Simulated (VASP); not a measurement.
BeH2:

```
CELL_PARAMETERS angstrom
-2.38766 2.38766 2.38766
2.38766 -2.38766 2.38766
2.38766 2.38766 -2.38766
ATOMIC_POSITIONS crystal
Be 0.50000 0.00000 0.50000
Be 0.50000 0.50000 0.00000
Be 0.00000 0.50000 0.50000
H 0.50000 0.75000 0.25000
H 0.50000 0.25000 0.75000
H 0.25000 0.75000 0.50000
H 0.75000 0.25000 0.50000
H 0.25000 0.50000 0.75000
H 0.75000 0.50000 0.25000
```

The cell was built by a generator and needn't be a form met in nature.

| Quantity | Value |
| --- | --- |
| Program | VASP 6.6.1 |
| Task | relaxation of cell and atoms |
| Functional | PBE |
| Potentials or basis | VASP PAW PBE potentials, release 64 (Be, H) |
| Cutoff | 600 eV |
| k mesh | 6 × 6 × 6 |
| Occupations | gaussian, width 0.1 eV |
| Spin | no spin polarisation |

At the start: pressure 58.5 GPa; volume 6.05 Å³/atom.

Q: How do energy, volume and symmetry change on relaxing?

A: Over 5 steps the energy falls by 645.9 meV/atom and the volume is 11.80 Å³/atom (+95.0 %); space group Im-3m (No. 229, to 0.05 Å).

Step by step:
```
step  energy change (eV)  largest force (eV/Å)  pressure (GPa)  volume (Å³)
   1              0.0000                0.0000           58.51        54.45
   2             -4.2659                0.0000           20.00        73.78
   3             -5.6464                0.0000            4.67        93.75
   4             -5.8052                0.0000            0.95       103.16
   5             -5.8127                0.0000           -0.15       106.18
```

Final structure:
```
Be H
1.0
    -2.98306    2.98306    2.98306
     2.98306   -2.98306    2.98306
     2.98306    2.98306   -2.98306
Be H
3 6
Direct
  0.50000 0.00000 0.50000
  0.50000 0.50000 0.00000
  0.00000 0.50000 0.50000
  0.50000 0.75000 0.25000
  0.50000 0.25000 0.75000
  0.25000 0.75000 0.50000
  0.75000 0.25000 0.50000
  0.25000 0.50000 0.75000
  0.75000 0.50000 0.25000
```

Caveat: the volume moved by over 15 % at a fixed basis, so the end points are rough.

The PBE cell relaxation behind this (9 atoms in its input) took 40 s of wall time on one MPI rank of AMD EPYC 9R45 (Zen 5). Launch command: `mpirun -np 1 vasp_std > vasp.out`. The host was shared, so the time is rough.
